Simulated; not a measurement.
BiSCl as a Janus 2H monolayer, relaxed with r2SCAN in a PAW code. The sheet's in-plane cell has a = 3.916 Å, b = 3.916 Å (γ = 120.0°), and its outermost atoms lie 3.44 Å apart along the normal. Bi is surrounded by 3 S at 2.73 Å and 3 Cl at 2.96 Å; S is surrounded by 3 Bi at 2.73 Å; Cl is surrounded by 3 Bi at 2.96 Å.

The axes x, y and z are those of this cell:
```
CELL_PARAMETERS angstrom
3.91619 0.00000 0.00000
-1.95809 3.39152 0.00000
0.00000 0.00000 30.27080
ATOMIC_POSITIONS crystal
Bi 0.33333 0.66667 0.30147
S 0.66667 0.33333 0.35214
Cl 0.66667 0.33333 0.23834
```
Two periodic directions, a and b.

Unstrained: The PBE gap is indirect, 2.288 eV (Γ–K (0.38 of the way from Γ) to M), below the direct gap of 2.725 eV at Γ–M (0.50 of the way from Γ). With r2SCAN the valence top lies at Γ–K (0.38 of the way from Γ) and the conduction bottom at M, 2.541 eV higher; the smallest vertical gap, at Γ–M (0.50 of the way from Γ), is 2.984 eV. The HSE06 gap is indirect, 2.960 eV (Γ–K (0.38 of the way from Γ) to M), below the direct gap of 3.435 eV at Γ–M (0.50 of the way from Γ). Meshes: PBE 12×12×1, r2SCAN 12×12×1, HSE06 6×6×1. Strains are changes of length per length, and xy shears are angles. After each strain the atoms were relaxed again with r2SCAN within the symmetry that the strain leaves, so tilts or polar shifts that break it weren't tested; points keep the names that they have in the unstrained zone. (Calculated; spin-unpolarised; the phase may be known or hypothetical.)

Q: Estimate what xy shear, engineering strain (angle) -5.0 % does to the gap.

A: PBE: the gap goes from 2.288 to 2.184 eV (-0.104 eV); the edges go from Γ–K (0.38) → M to (0.130, -0.255, 0) → M. r2SCAN: the gap goes from 2.541 to 2.429 eV (-0.112 eV); the edges go from Γ–K (0.38) → M to (0.130, -0.255, 0) → M. HSE06: the gap goes from 2.960 to 2.846 eV (-0.114 eV); the edges go from Γ–K (0.38) → M to (0.130, -0.255, 0) → M. The r2SCAN energy rises by 1.7 meV an atom.

Q: Apply in-plane biaxial +3.0 %. How far does the gap move, against the unstrained cell?

A: PBE: the gap goes from 2.288 to 2.415 eV (+0.127 eV); the edges go from Γ–K (0.38) → M to Γ–K (0.41) → M. r2SCAN: the gap goes from 2.541 to 2.669 eV (+0.128 eV); the edges go from Γ–K (0.38) → M to Γ–K (0.41) → M. HSE06: the gap goes from 2.960 to 3.111 eV (+0.151 eV); the edges go from Γ–K (0.38) → M to Γ–K (0.41) → M. The r2SCAN energy rises by 15.0 meV an atom.

Q: Apply in-plane biaxial -2.5 %. How far does the gap move, against the unstrained cell?

A: PBE: the gap goes from 2.288 to 2.134 eV (-0.154 eV); the edges go from Γ–K (0.38) → M to Γ–K (0.34) → M. r2SCAN: the gap goes from 2.541 to 2.376 eV (-0.165 eV); the edges go from Γ–K (0.38) → M to Γ–K (0.34) → K. HSE06: the gap goes from 2.960 to 2.784 eV (-0.176 eV); the edges go from Γ–K (0.38) → M to Γ–K (0.34) → M. The r2SCAN energy rises by 10.4 meV an atom.

Q: Estimate what uniaxial -1.0 % along y, other directions held does to the gap.

A: PBE: the gap goes from 2.288 to 2.232 eV (-0.056 eV); the M points, equivalent before, split by 33 meV, and the conduction bottom lies at those like (0, 1/2, 0). r2SCAN: the gap goes from 2.541 to 2.482 eV (-0.059 eV); the M points, equivalent before, split by 36 meV, and the conduction bottom lies at those like (0, 1/2, 0). HSE06: the gap goes from 2.960 to 2.897 eV (-0.063 eV); the M points, equivalent before, split by 35 meV, and the conduction bottom lies at those like (0, 1/2, 0). The r2SCAN energy rises by 0.4 meV an atom.

Spin-orbit coupling is left out; in compounds of Pb, Bi, Tl or Hg it can lower a gap by up to about 1 eV, split its edges or invert the bands.

Where an edge lies off the special points, it is a point of the mesh or the k point where a search put PBE's edge or least direct gap, reused for the other functionals, whose own edges may lie a little apart.

Coordinates of k points refer to the reciprocal vectors of the primitive cell of the runs.

The meshes of the hybrids are coarse, so their gaps aren't converged to the digits shown.

Wall times with 3 atoms in the input: PBE single point (5 runs), 5.6 to 20 s each; r2SCAN single point (5 runs), 14 to 47 s each; HSE06 single point (5 runs), 2.3 to 6.1 min each. They ran on 4 threads of Arm Neoverse V2. Launch command: `dft run input.yaml --threads 4 --pin off --max-ram 5529MiB --backend cpu --events-out ev --progress --plain --runs-dir out`. The times give a sense of scale, and aren't a controlled comparison. The hosts were shared, and the program was a development build.
